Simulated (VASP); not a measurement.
# Si2W (Fm-3m) in VASP: further runs

One crystal, Si2W, is run at these levels: PBE, PBEsol, PBE+D4; tasks: relaxation of cell and atoms, relaxation of the atoms.

Everything below comes from runs of VASP 6.6.1. Logs are shortened: lines on timing, memory, paths and dates and some standing lists are left out, and cuts for length are marked.

### 1 The crystal as given

The structure is cubic, space group Fm-3m (No. 225). Conventional cell: a = 5.748 Å, b = 5.748 Å, c = 5.748 Å, α = 90.00°, β = 90.00°, γ = 90.00°. Si (site symmetry -43m) has 4 W at 2.49 Å as nearest neighbours. W (site symmetry m-3m) is surrounded by 8 Si at 2.49 Å.

The cell was built by a generator and needn't be a form met in nature.

### 2 Relaxation of cell and atoms, PBE

Input file INCAR:

```
PREC = Accurate
ENCUT = 600
EDIFF = 1E-7
ISMEAR = 0
SIGMA = 0.05
LREAL = False
LASPH = True
NELM = 100
ALGO = Normal
ISIF = 3
LWAVE = False
LCHARG = False
GGA = PE
IBRION = 2
NSW = 60
EDIFFG = -0.005
```

Input file KPOINTS:

```
regular mesh
0
Gamma
  8 8 8
```

Input file POSCAR:

```
Si2W
1.0
    0.0000000000      2.8741980800      2.8741980800
    2.8741980800      0.0000000000      2.8741980800
    2.8741980800      2.8741980800      0.0000000000
Si W
2 1
Direct
    0.2500000000      0.2500000000      0.2500000000
    0.7500000000      0.7500000000      0.7500000000
    0.0000000000      0.0000000000      0.0000000000
```

Potentials or basis: VASP PAW PBE potentials, release 64 (Si, W_sv).

On the command line:

```bash
cat potpaw_PBE.64/Si/POTCAR potpaw_PBE.64/W_sv/POTCAR > POTCAR
mpirun -np 1 vasp_std > vasp.out
```

OUTCAR:

```text
PREC = Accurate
   ENCUT = 600
   EDIFF = 1E-7
   ISMEAR = 0
   LREAL = False
   LASPH = True
   NELM = 100
   ISIF = 3
   GGA = PE
   IBRION = 2
   NSW = 60
   EDIFFG = -0.005

 ion  position               nearest neighbor table
   1  0.250  0.250  0.250-   3 2.49   3 2.49   3 2.49   3 2.49   2 2.87   2 2.87   2 2.87   2 2.87
                             2 2.87   2 2.87
   2  0.750  0.750  0.750-   3 2.49   3 2.49   3 2.49   3 2.49   1 2.87   1 2.87   1 2.87   1 2.87
                             1 2.87   1 2.87
   3  0.000  0.000  0.000-   2 2.49   1 2.49   2 2.49   1 2.49   2 2.49   2 2.49   1 2.49   1 2.49

  LATTYP: Found a face centered cubic cell.
 ALAT       =     5.7483961600

  Lattice vectors:

 A1 = (   0.0000000000,   2.8741980800,   2.8741980800)
 A2 = (   2.8741980800,   0.0000000000,   2.8741980800)
 A3 = (   2.8741980800,   2.8741980800,   0.0000000000)

Analysis of symmetry for initial positions (statically):
=====================================================================
 Subroutine PRICEL returns:
 Original cell was already a primitive cell.

 Routine SETGRP: Setting up the symmetry group for a
 face centered cubic supercell.

 Subroutine GETGRP returns: Found 48 space group operations
 (whereof 48 operations were pure point group operations)
 out of a pool of 48 trial point group operations.

The static configuration has the point symmetry O_h .

Analysis of symmetry for dynamics (positions and initial velocities):
=====================================================================
 Subroutine PRICEL returns:
 Original cell was already a primitive cell.

 Routine SETGRP: Setting up the symmetry group for a
 face centered cubic supercell.

 Subroutine GETGRP returns: Found 48 space group operations
 (whereof 48 operations were pure point group operations)
 out of a pool of 48 trial point group operations.

The dynamic configuration has the point symmetry O_h .

 Subroutine INISYM returns: Found 48 space group operations
 (whereof 48 operations are pure point group operations),
 and found     1 'primitive' translations

----------------------------------------------------------------------------------------

                                     Primitive cell

  volume of cell :      47.4876

  direct lattice vectors                    reciprocal lattice vectors
     0.000000000  2.874198080  2.874198080    -0.173961566  0.173961566  0.173961566
     2.874198080  0.000000000  2.874198080     0.173961566 -0.173961566  0.173961566
     2.874198080  2.874198080  0.000000000     0.173961566  0.173961566 -0.173961566

  length of vectors
     4.064729906  4.064729906  4.064729906     0.301310271  0.301310271  0.301310271

  position of ions in fractional coordinates (direct lattice)
     0.250000000  0.250000000  0.250000000
     0.750000000  0.750000000  0.750000000
     0.000000000  0.000000000  0.000000000

  ion indices of the primitive-cell ions
   primitive index   ion index
                 1           1
                 2           2
                 3           3

----------------------------------------------------------------------------------------

 KPOINTS: regular mesh

Automatic generation of k-mesh.
 Grid dimensions read from file:
 generate k-points for:    8    8    8

 Generating k-lattice:

  Cartesian coordinates                     Fractional coordinates (reciprocal lattice)
    -0.021745196  0.021745196  0.021745196     0.125000000  0.000000000  0.000000000
     0.021745196 -0.021745196  0.021745196     0.000000000  0.125000000  0.000000000
     0.021745196  0.021745196 -0.021745196     0.000000000  0.000000000  0.125000000

  Length of vectors
     0.037663784  0.037663784  0.037663784

  Shift w.r.t. Gamma in fractional coordinates (k-lattice)
     0.000000000  0.000000000  0.000000000

 Subroutine IBZKPT returns following result:
 ===========================================

 Found     29 irreducible k-points:

 Following reciprocal coordinates:
            Coordinates               Weight
  0.000000  0.000000  0.000000      1.000000
  0.125000  0.000000  0.000000      8.000000
  0.250000  0.000000  0.000000      8.000000
  0.375000  0.000000  0.000000      8.000000
  0.500000  0.000000  0.000000      4.000000
  0.125000  0.125000  0.000000      6.000000
[... 16 lines left out ...]
  0.500000  0.250000  0.125000     48.000000
 -0.375000  0.250000  0.125000     24.000000
 [... further k-points ...]
   k-points           NKPTS =     29   k-points in BZ     NKDIM =     29   number of bands    NBANDS=     15
   number of dos      NEDOS =    301   number of ions     NIONS =      3
   total plane-waves  NPLWV =  32768
   dimension x,y,z NGX =    32 NGY =   32 NGZ =   32
   dimension x,y,z NGXF=    64 NGYF=   64 NGZF=   64
   ions per type =               2   1
   NGX,Y,Z   is equivalent  to a cutoff of  13.09, 13.09, 13.09 a.u.
   NGXF,Y,Z  is equivalent  to a cutoff of  26.18, 26.18, 26.18 a.u.
 SYSTEM =  unknown system
   PREC   = accura    normal or accurate (medium, high low for compatibility)
   ISTART =      0    job   : 0-new  1-cont  2-samecut
   ICHARG =      2    charge: 1-file 2-atom 10-const
   ISPIN  =      1    spin polarized calculation?
   LNONCOLLINEAR =      F non collinear calculations
   LSORBIT =      F    spin-orbit coupling
   LASPH  =      T    aspherical Exc in radial PAW
   ENCUT  =  600.0 eV  44.10 Ry    6.64 a.u.   8.12  8.12  8.12*2*pi/ulx,y,z
   NELM   =    100;   NELMIN=  2; NELMDL= -5     # of ELM steps
   EDIFF  = 0.1E-06   stopping-criterion for ELM
   LREAL  =      F    real-space projection
   EDIFFG = -.5E-02   stopping-criterion for IOM
   NSW    =     60    number of steps for IOM
   IBRION =      2    ionic relax: 0-MD 1-quasi-New 2-CG
   NFREE  =      1    steps in history (QN), initial steepest desc. (CG)
   ISIF   =      3    stress and relaxation
   ISYM   =      2    0-nonsym 1-usesym 2-fastsym
   POTIM  = 0.5000    time-step for ionic-motion
   TEBEG  =    0.0;   TEEND  =   0.0 temperature during run
   PSTRESS=    0.0 pullay stress
   NELECT =      22.0000    total number of electrons
   NUPDOWN=      -1.0000    fix difference up-down
   EMIN   =  10.00;   EMAX   =-10.00  energy-range for DOS
   EFERMI =   0.00;   METHOD = LEGACY
   ISMEAR =     0;   SIGMA  =   0.05  broadening in eV -4-tet -1-fermi 0-gaus
   EFERMI_NEDOS =   21; number of points for ismear=-14 and -15
   IALGO  =     38    algorithm
   IMIX   =      4    mixing-type and parameters
     AMIX     =   0.40;   BMIX     =  1.00
     AMIX_MAG =   1.60;   BMIX_MAG =  1.00
  volume/ion in A,a.u.               =      15.83       106.82
  Fermi-wavevector in a.u.,A,eV,Ry     =   1.266745  2.393800 21.832475  1.604642
  Thomas-Fermi vector in A             =   2.399929
   LORBIT       =      0    0 simple, 1 ext, 2 COOP (PROOUT), +10 PAW based schemes
   GGA     = PE    functional components
   LHFCALC =     F    Hartree Fock is set to
   AEXX    =    0.0000 exact exchange contribution
   IVDW    =     0    specifies the selected vdW correction
   LEPSILON=     F    determine dielectric tensor
   LRPA    =     F    only Hartree local field effects (RPA)
 conjugate gradient relaxation of ions
 non-spin polarized calculation
 Gauss-broadening in eV      SIGMA  =   0.05
  energy-cutoff  :      600.00
  volume of cell :       47.49
 maximum number of plane-waves:      1604
   NGX = 17   NGY = 17   NGZ = 17

--------------------------------------- Ionic step        1  -------------------------------------------

 number of electron      21.9999998 magnetization

 Free energy of the ion-electron system (eV)
  ---------------------------------------------------
  ext. energy  EPLUGINS =         0.00000000
  ---------------------------------------------------
  free energy    TOTEN  =       -22.12973589 eV

  energy without entropy =      -22.12738393  energy(sigma->0) =      -22.12855991

------------------------ aborting loop because EDIFF is reached ----------------------------------------

  FORCE on cell =-STRESS in cart. coord.  units (eV):
  Direction    XX          YY          ZZ          XY          YZ          ZX
  --------------------------------------------------------------------------------------
  -------------------------------------------------------------------------------------
  Total        3.3715891      3.3715891      3.3715891      0.0000000     -0.0000000      0.0000000
  in kB      113.7535995    113.7535995    113.7535995      0.0000000     -0.0000000      0.0000000
  external PRESSURE =     113.7535995 kB  Pullay stress =       0.0000000 kB
[... 96 lines left out ...]
  energy  without entropy=      -22.2479527590  energy(sigma->0) =      -22.24962963

--------------------------------------- Ionic step        4  -------------------------------------------

 number of electron      22.0000003 magnetization

 Free energy of the ion-electron system (eV)
  ---------------------------------------------------
  ext. energy  EPLUGINS =         0.00000000
  ---------------------------------------------------
  free energy    TOTEN  =       -22.25135151 eV

  energy without entropy =      -22.24800910  energy(sigma->0) =      -22.24968031

 E-fermi :   8.4775     XC(G=0): -11.1913

 val. band max:        8.4648596397   @ k =  -0.2500   0.5000   0.2500
 cond. band min:       8.5848844367   @ k =   0.2500   0.0000   0.0000
 fundamental gap:      0.1200247970
 Fermi energy:         8.4774797188

 k-point     1 :       0.0000    0.0000    0.0000
  band No.  band energies     occupation
      1     -64.8587      2.00000
      2     -29.1830      2.00000
      3     -29.1830      2.00000
      4     -29.1830      2.00000
      5      -3.4652      2.00000
      6       4.0232      2.00000
      7       4.0232      2.00000
      8       4.0232      2.00000
      9       6.0996      2.00000
     10       7.5633      2.00000
     11       7.5633      2.00000
     12      12.2113      0.00000
     13      12.2113      0.00000
     14      12.2113      0.00000
     15      12.8266      0.00000
[... 397 lines left out ...]
 k-point    24 :      -0.3750    0.2500    0.1250
  band No.  band energies     occupation
      1     -64.8582      2.00000
      2     -29.2066      2.00000
      3     -29.1945      2.00000
      4     -29.1895      2.00000
      5      -0.4367      2.00000
      6       0.3954      2.00000
      7       3.9236      2.00000
      8       4.4237      2.00000
      9       5.5266      2.00000
     10       7.0670      2.00000
     11       7.7826      2.00000
     12       9.1890      0.00000
     13       9.3724      0.00000
     14      11.2372      0.00000
     15      14.1271      0.00000

 [... further k-points ...]

------------------------ aborting loop because EDIFF is reached ----------------------------------------

  FORCE on cell =-STRESS in cart. coord.  units (eV):
  Direction    XX          YY          ZZ          XY          YZ          ZX
  --------------------------------------------------------------------------------------
  -------------------------------------------------------------------------------------
  Total        0.0036530      0.0036530      0.0036530      0.0000000     -0.0000000      0.0000000
  in kB        0.1147980      0.1147980      0.1147980      0.0000000     -0.0000000      0.0000000
  external PRESSURE =       0.1147980 kB  Pullay stress =       0.0000000 kB
[... 18 lines left out ...]
  FREE ENERGIE OF THE ION-ELECTRON SYSTEM (eV)
  ---------------------------------------------------
  free  energy   TOTEN  =       -22.2513515146 eV

  energy  without entropy=      -22.2480091025  energy(sigma->0) =      -22.24968031

 reached required accuracy - stopping structural energy minimisation
```

Run time: 56 s. Hardware: 1 thread of Intel Xeon Platinum 8488C (Sapphire Rapids), shared host; peak memory 0.2 GiB.

What came out:

| Item | Value |
| --- | --- |
| Free energy | -22.2514 eV |
| Relaxed volume | 16.99 Å³/atom |
| Relaxed cell | a = 4.162 Å, b = 4.162 Å, c = 4.162 Å, α = 60.00°, β = 60.00°, γ = 60.00° |
| Space group after relaxing (to 0.05 Å) | Fm-3m (No. 225) |
| Energy gained by relaxing | 40.5 meV/atom |
| Ionic steps | 4 |
| Pressure after relaxing | 0.0 GPa |
| Band gap on the k mesh | none (metal or under the smearing width) |

The path:
```csv
step,energy change (eV),largest force (eV/Å),pressure (GPa),volume (Å³)
1,0.0000,0.0000,11.38,47.49
2,0.0336,0.0000,-9.47,55.64
3,-0.1216,0.0000,-0.20,51.06
4,-0.1216,0.0000,0.01,50.98
```

Final structure:
```
Si W
1.0
     0.00000    2.94305    2.94305
     2.94305    0.00000    2.94305
     2.94305    2.94305    0.00000
Si W
2 1
Direct
  0.25000 0.25000 0.25000
  0.75000 0.75000 0.75000
  0.00000 0.00000 0.00000
```

The run has no spin-orbit coupling, so splittings on W are missing.

### 3 Relaxation of the atoms, PBEsol

Input file INCAR:

```
ALGO = Fast
EDIFF = 1E-6
EDIFFG = -0.01
ENCUT = 520
GGA = PS
IBRION = 2
ISIF = 2
ISMEAR = 0
LASPH = True
LCHARG = False
LREAL = False
LWAVE = False
NELM = 60
NSW = 40
PREC = Accurate
SIGMA = 0.05
```

Input file KPOINTS:

```
k-points
0
Gamma
  8 8 8
```

POSCAR is that of step 2.

Potentials or basis: VASP PAW PBE potentials, release 64 (Si, W_sv).

On the command line:

```bash
cat potpaw_PBE.64/Si/POTCAR potpaw_PBE.64/W_sv/POTCAR > POTCAR
mpirun -np 1 vasp_std > vasp.out
```

It took 21 s on 1 thread of Intel Xeon Platinum 8488C (Sapphire Rapids), shared host; peak memory 0.17 GiB.

Results (log left out):

* Free energy: -23.8479 eV
* Pressure after relaxing: 7.0 GPa
* Band gap on the k mesh: none (metal or under the smearing width)

Final structure:
```cif
data_structure
_symmetry_space_group_name_H-M 'P 1'
_symmetry_Int_Tables_number 1
_cell_length_a 4.0647
_cell_length_b 4.0647
_cell_length_c 4.0647
_cell_angle_alpha 60.000
_cell_angle_beta 60.000
_cell_angle_gamma 60.000
_cell_volume 47.49
loop_
_atom_site_label
_atom_site_type_symbol
_atom_site_fract_x
_atom_site_fract_y
_atom_site_fract_z
_atom_site_occupancy
Si1 Si 0.25000 0.25000 0.25000 1
Si2 Si 0.75000 0.75000 0.75000 1
W1 W 0.00000 0.00000 0.00000 1
```

Levels at points of the mesh, in eV from the Fermi level:
| k point | band 9 | band 10 | band 11 | band 12 | band 13 | band 14 |
| --- | --- | --- | --- | --- | --- | --- |
| (0.00, 0.00, 0.00) | -1.95 | -1.07 | -1.07 | 3.88 | 3.88 | 3.90 |
| (0.50, 0.00, 0.00) | -1.96 | -0.27 | -0.27 | -0.25 | -0.25 | 1.01 |
| (0.50, 0.50, 0.00) | -3.06 | -1.37 | -1.08 | -1.08 | 0.53 | 5.97 |

Caveat: the relaxation stopped at its first step, so nothing moved; the PAW data sets were made with another functional, which shifts forces and pressure a little.

### 4 Relaxation of the atoms, PBE+D4 (atoms moved at random, drawn with an rms of 0.02 Å)

Input file run.py:

```python
from ase.calculators.vasp import Vasp
from ase.io import read
from ase.optimize import BFGSLineSearch

atoms = read('POSCAR')
calc = Vasp(
    directory='calc',
    xc='pbe',
    pp='PBE',
    setups={'base': 'minimal', 'W': '_sv'},
    prec='Accurate',
    encut=520,
    ediff=1e-07,
    ismear=-5,
    sigma=0.05,
    lreal=False,
    lasph=True,
    nelm=100,
    algo='Normal',
    isif=2,
    lwave=True,
    lcharg=False,
    ivdw=13,
    kpts=[8, 8, 8],
    gamma=True,
)
atoms.calc = calc
opt = BFGSLineSearch(atoms, trajectory='relax.traj')
converged = opt.run(fmax=0.02, steps=40)
print('converged:', converged)

print('energy (eV):', atoms.get_potential_energy())
print('free energy (eV):', atoms.get_potential_energy(force_consistent=True))
print('forces (eV/A):')
print(atoms.get_forces())
print('stress (eV/A^3, Voigt):', atoms.get_stress())
print('Fermi level (eV):', calc.get_fermi_level())
print('cell (A, degrees):', atoms.cell.cellpar())
print('volume (A^3):', atoms.get_volume())
print('scaled positions:')
print(atoms.get_scaled_positions())
```

Input file POSCAR:

```
Si2W
1.0
    0.0000000000      2.8741980800      2.8741980800
    2.8741980800      0.0000000000      2.8741980800
    2.8741980800      2.8741980800      0.0000000000
Si W
2 1
Direct
    0.2482380000      0.2467800000      0.2511640000
    0.7549960000      0.7484920000      0.7438060000
    0.0057030000     -0.0013070000     -0.0041820000
```

On the command line:

```bash
python run.py
```

Run time: 4.2 min. Hardware: 1 thread of Intel Xeon Platinum 8488C (Sapphire Rapids), shared host; peak memory 0.31 GiB.

The run converged. Its results:

```
Free energy                  : -23.6153 eV
Energy gained by relaxing    : 1.0 meV/atom
Ionic steps                  : 2
Pressure after relaxing      : 7.1 GPa
Largest force after relaxing : 0.011 eV/Å
Band gap on the k mesh       : none (metal or under the smearing width)
Dispersion energy per atom   : -0.498 eV
```

Forces on the atoms (eV/Å):
```
Si  -0.004  0.002  0.000
Si   0.000  0.006 -0.007
W    0.003 -0.008  0.008
```

The path:
```csv
step,energy change (eV),largest force (eV/Å),pressure (GPa)
1,0.0000,0.1953,7.16
2,-0.0031,0.0114,7.15
```

Final structure:
```cif
data_structure
_symmetry_space_group_name_H-M 'P 1'
_symmetry_Int_Tables_number 1
_cell_length_a 4.0647
_cell_length_b 4.0647
_cell_length_c 4.0647
_cell_angle_alpha 60.000
_cell_angle_beta 60.000
_cell_angle_gamma 60.000
_cell_volume 47.49
loop_
_atom_site_label
_atom_site_type_symbol
_atom_site_fract_x
_atom_site_fract_y
_atom_site_fract_z
_atom_site_occupancy
Si1 Si 0.25286 0.24833 0.24679 1
Si2 Si 0.75307 0.74803 0.74677 1
W1 W 0.00300 0.99761 0.99722 1
```

Levels at points of the mesh, in eV from the Fermi level:
| k point | band 7 | band 8 | band 9 | band 10 | band 11 | band 12 | band 13 | band 14 | band 15 |
| --- | --- | --- | --- | --- | --- | --- | --- | --- | --- |
| (0.00, 0.00, 0.00) | -4.79 | -4.79 | -2.01 | -1.10 | -1.10 | 3.86 | 3.86 | 3.87 | 4.60 |
| (0.50, 0.00, 0.00) | -4.08 | -4.08 | -1.99 | -0.32 | -0.32 | -0.27 | -0.27 | 1.01 | 6.45 |
| (0.00, 0.50, 0.00) | -4.08 | -4.08 | -1.99 | -0.32 | -0.32 | -0.27 | -0.27 | 1.01 | 6.45 |
| (0.00, 0.00, 0.50) | -4.08 | -4.08 | -1.99 | -0.32 | -0.32 | -0.27 | -0.27 | 1.01 | 6.45 |
| (0.50, 0.50, 0.50) | -4.08 | -4.08 | -1.99 | -0.32 | -0.32 | -0.27 | -0.27 | 1.01 | 6.45 |
| (0.50, 0.50, 0.00) | -7.04 | -3.11 | -3.11 | -1.37 | -1.12 | -1.12 | 0.51 | 5.93 | 6.59 |
| (0.00, 0.50, 0.50) | -7.04 | -3.11 | -3.11 | -1.37 | -1.12 | -1.12 | 0.51 | 5.93 | 6.59 |
| (0.50, 0.00, 0.50) | -7.04 | -3.11 | -3.11 | -1.37 | -1.12 | -1.12 | 0.51 | 5.93 | 6.59 |

Caveat: pairwise dispersion overbinds metals, which lowers pressure and volume; tetrahedron occupations give inexact forces and stress in metals. The run has no spin-orbit coupling, so splittings on W are missing.

### 5 For comparison

An earlier run on the cell as given: functional PBE; potentials or basis VASP PAW PBE potentials, release 64 (Si, W_sv); cutoff 520 eV; k mesh 8 × 8 × 8; occupations fermi-dirac, width 0.05 eV; no spin polarisation.

- Pressure: 11.6 GPa
- Band gap on the k mesh: none (metal or under the smearing width)

### 6 The runs side by side

| task | level | cell | cutoff (eV) | smearing | optimiser | gap on the mesh (eV) | pressure (GPa) |
| --- | --- | --- | --- | --- | --- | --- | --- |
| relaxation of cell and atoms | PBE | relaxed | 600 | gaussian 0.05 eV | - | none | 0.0 |
| relaxation of the atoms | PBEsol | atoms relaxed | 520 | gaussian 0.05 eV | - | none | 7.0 |
| relaxation of the atoms | PBE+D4 | atoms relaxed from: atoms moved at random, drawn with an rms of 0.02 Å | 520 | tetrahedron | BFGSLineSearch | none | 7.1 |
| single point | PBE | as given | 520 | fermi-dirac 0.05 eV | - | none | 11.6 |

Alike in all rows: potentials or basis VASP PAW PBE potentials, release 64 (Si, W_sv); no spin polarisation; k mesh 8 × 8 × 8.

Caveats: the relaxation stopped at its first step, so nothing moved (some runs); the PAW data sets were made with another functional, which shifts forces and pressure a little (some runs); pairwise dispersion overbinds metals, which lowers pressure and volume (some runs); tetrahedron occupations give inexact forces and stress in metals (some runs).

Absolute energies hang on the potentials; compare differences alone.
